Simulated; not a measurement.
Gas-phase electronic energies from the program, PBE0-D4/def2-TZVP geometries. CCSD(T)/CBS adds triple-zeta CCSD(T) − MP2 to the extrapolated MP2 energy (def2 sets, frozen cores). DFT in def2-TZVPP. Scalar relativity is left out up to krypton. One conformer a species, not always the lowest.

`C=CCCC` + `[SH][Zn][SH]` → `C[S][Zn][SH]` + `C=CCC`  (substitution at a C–C bond)

`C=CCCC`:

Z-matrix (Å, degrees):
```
C
C 1 1.491
C 1 1.526 2 112.9
H 1 1.095 2 109.7 3 -122.7
H 1 1.098 2 109.3 3 120.8
C 2 1.326 1 125.2 3 119.3
H 2 1.089 1 115.9 3 -59.7
C 3 1.518 1 112.7 2 178.0
H 3 1.095 1 108.9 2 -59.6
H 3 1.096 1 109.2 2 55.8
H 6 1.084 2 121.7 1 -179.4
H 6 1.086 2 121.3 1 0.8
H 8 1.092 3 111.5 1 179.8
H 8 1.094 3 111.1 1 59.7
H 8 1.094 3 111.1 1 -60.0
```

`[SH][Zn][SH]`:

Cartesian coordinates in Å:
```
S 0.739 1.819 -0.982
Zn 0.185 0.148 0.273
S -0.348 -1.505 1.559
H -0.509 1.956 -1.463
H -0.067 -2.418 0.612
```

`C[S][Zn][SH]`:

Cartesian coordinates in Å:
```
C -1.361 -0.425 0.933
S -0.924 1.196 0.217
Zn 0.803 0.716 -0.987
S 2.518 0.247 -2.221
H -2.233 -0.253 1.564
H -0.560 -0.823 1.552
H -1.629 -1.147 0.163
H 3.386 0.488 -1.222
```

`C=CCC`:

```xyz
12

C     1.739    0.553   -0.800
C     0.961   -0.059    0.082
C    -0.408   -0.584   -0.194
C    -1.468    0.062    0.690
H     1.417    0.707   -1.826
H     2.724    0.919   -0.534
H     1.322   -0.188    1.102
H    -0.652   -0.430   -1.250
H    -0.417   -1.668   -0.025
H    -1.243   -0.089    1.749
H    -1.519    1.139    0.513
H    -2.456   -0.362    0.495
```

```json
{"level": "LDA (SPW92)", "ΔE (kJ/mol)": "28.9", "difference from CCSD(T)/CBS": "1.9"}
{"level": "PBE-D4", "ΔE (kJ/mol)": "20.8", "difference from CCSD(T)/CBS": "-6.2"}
{"level": "revPBE-D4", "ΔE (kJ/mol)": "19.9", "difference from CCSD(T)/CBS": "-7.1"}
{"level": "BLYP-D4", "ΔE (kJ/mol)": "18.7", "difference from CCSD(T)/CBS": "-8.3"}
{"level": "B97M-V", "ΔE (kJ/mol)": "26.9", "difference from CCSD(T)/CBS": "-0.1"}
{"level": "ωB97X-V", "ΔE (kJ/mol)": "26.5", "difference from CCSD(T)/CBS": "-0.5"}
{"level": "ωB97M-V", "ΔE (kJ/mol)": "26.8", "difference from CCSD(T)/CBS": "-0.2"}
{"level": "revPBE", "ΔE (kJ/mol)": "17.9", "difference from CCSD(T)/CBS": "-9.1"}
{"level": "BLYP", "ΔE (kJ/mol)": "18.4", "difference from CCSD(T)/CBS": "-8.6"}
{"level": "r2SCAN", "ΔE (kJ/mol)": "23.7", "difference from CCSD(T)/CBS": "-3.3"}
{"level": "r2SCANh", "ΔE (kJ/mol)": "24.8", "difference from CCSD(T)/CBS": "-2.2"}
{"level": "r2SCAN0", "ΔE (kJ/mol)": "26.3", "difference from CCSD(T)/CBS": "-0.7"}
{"level": "BHLYP", "ΔE (kJ/mol)": "26.7", "difference from CCSD(T)/CBS": "-0.3"}
{"level": "CCSD/def2-SVP", "ΔE (kJ/mol)": "36.0", "difference from CCSD(T)/CBS": "9.0"}
{"level": "HF/def2-TZVPP", "ΔE (kJ/mol)": "29.1", "difference from CCSD(T)/CBS": "2.1"}
{"level": "MP2/CBS(def2)", "ΔE (kJ/mol)": "25.3", "difference from CCSD(T)/CBS": "-1.7"}
{"level": "CCSD(T)/CBS", "ΔE (kJ/mol)": "27.0", "difference from CCSD(T)/CBS": "0"}
```

Largest T1 diagnostic among the species: 0.014.

At CCSD(T), def2-SVP lies +8.4 kJ/mol from the extrapolated value and def2-TZVPP +2.5 kJ/mol. From BLYP to BHLYP (50 % exact exchange), in def2-TZVPP and without D4, ΔE moves by +8.4 kJ/mol.

CCSD(T)/CBS has its own doubt, a few kJ/mol, so smaller differences from it don't rank the levels.

Wall times of runs on species here (5 to 15 atoms): BLYP-D4/def2-TZVPP single point (4 runs), 1.6 to 11 s each on 2 to 4 threads; PBE0-D4/def2-TZVPP single point (4 runs), 1.9 to 15 s each on 2 to 4 threads; wB97X-V/def2-TZVPP single point (4 runs), 4.9 to 27 s each on 2 to 4 threads; wB97M-V/def2-TZVPP single point (4 runs), 7 to 35 s each on 2 to 4 threads; PBE0-D4/def2-TZVP relaxation (4 runs), 19 to 59 s each on 2 to 4 threads, plus one NVIDIA H100 GPU for one of the runs; PBE0-D4/def2-TZVP vibrational analysis (3 runs), 87 s to 2.1 min each on 2 to 4 threads. The processor wasn't recorded. Some GPUs were shared, so the times are rough. The program was a development build.
